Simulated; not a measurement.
**Si₂Sb₅Se, before and after**

The cell of Si₂Sb₅Se is invented: random cell by space group and Wyckoff sites (P-3m1, No. 164). Its size is a rough estimate.

start.cif

```cif
data_structure
_symmetry_space_group_name_H-M 'P-3m1'
_symmetry_Int_Tables_number 164
_cell_length_a 4.7637
_cell_length_b 4.7637
_cell_length_c 11.1425
_cell_angle_alpha 90.000
_cell_angle_beta 90.000
_cell_angle_gamma 120.000
_cell_volume 218.98
loop_
_atom_site_label
_atom_site_type_symbol
_atom_site_symmetry_multiplicity
_atom_site_Wyckoff_symbol
_atom_site_fract_x
_atom_site_fract_y
_atom_site_fract_z
_atom_site_occupancy
Si1 Si 2 d 0.33333 0.66667 0.14134 1
Sb1 Sb 2 d 0.33333 0.66667 0.43940 1
Sb2 Sb 2 d 0.33333 0.66667 0.84863 1
Sb3 Sb 1 b 0.00000 0.00000 0.50000 1
Se1 Se 1 a 0.00000 0.00000 0.00000 1
```

Method: DFT PBE, scalar-relativistic, plane waves, PAW. Cutoff 420 eV, Gaussian smearing, Γ-centred meshes. Cell and atoms relax first on a coarse mesh, the cell is then made exact in the group found at 0.06 to 0.08 Å, and last on a converged mesh; the steps can't lower the symmetry of their start. No spin polarisation.

end.cif

```cif
data_structure
_symmetry_space_group_name_H-M 'P-3m1'
_symmetry_Int_Tables_number 164
_cell_length_a 4.0801
_cell_length_b 4.0801
_cell_length_c 14.1986
_cell_angle_alpha 90.000
_cell_angle_beta 90.000
_cell_angle_gamma 120.000
_cell_volume 204.70
loop_
_atom_site_label
_atom_site_type_symbol
_atom_site_symmetry_multiplicity
_atom_site_Wyckoff_symbol
_atom_site_fract_x
_atom_site_fract_y
_atom_site_fract_z
_atom_site_occupancy
Si1 Si 2 d 0.33333 0.66667 0.10856 1
Sb1 Sb 2 d 0.33333 0.66667 0.36380 1
Sb2 Sb 2 d 0.33333 0.66667 0.78686 1
Sb3 Sb 1 b 0.00000 0.00000 0.50000 1
Se1 Se 1 a 0.00000 0.00000 0.00000 1
```

The symmetry stays P-3m1 (No. 164). The volume per atom shrinks by 6.5 %, from 27.4 to 25.6 Å³. The shortest distance goes from 2.75 Å (Si–Sb) to 2.78 Å (Si–Sb). The ratio c/a of the conventional cell changes by a factor of 1.49.

| Quantity | Value |
| --- | --- |
| Volume per atom | 25.59 Å³ |
| Density | 6.03 g/cm³ |
| Formation energy | +0.19 eV/atom |
| Gap on the 12×12×4 mesh of the 8-atom cell | 0 eV (a metal) |

The zero of energy is the elements' standard structures at the same level; no fitted shifts are applied. A positive value: parting into the elements would lower its energy.

The last run used Gaussian smearing of 0.10 eV. These runs have no spin–orbit coupling, which can matter for Sb. The cell is a metal run without spin; a magnetic state may lie lower. The reference form of Se is held partly by dispersion forces, which this level lacks. Symmetry constrained the relaxation, so the result can be a saddle point. Another cell of the same search, in Cm, lies 36 meV/atom lower, so this cell isn't the stable form at this level.

Time and hardware: 4 of the runs behind this (inputs of 8 atoms; 1 unconverged or failed) lasted 61 s to 4.8 min of wall time each, on 1 to 4 threads of Intel Xeon Platinum 8175M (Skylake/Cascade Lake). Launch command of the longest: `dft run input.yaml --threads 1 --pin off --max-ram 2560MiB --backend cpu --events-out ev --progress --plain --runs-dir out`. The hosts were shared with other jobs. The program was a development build.
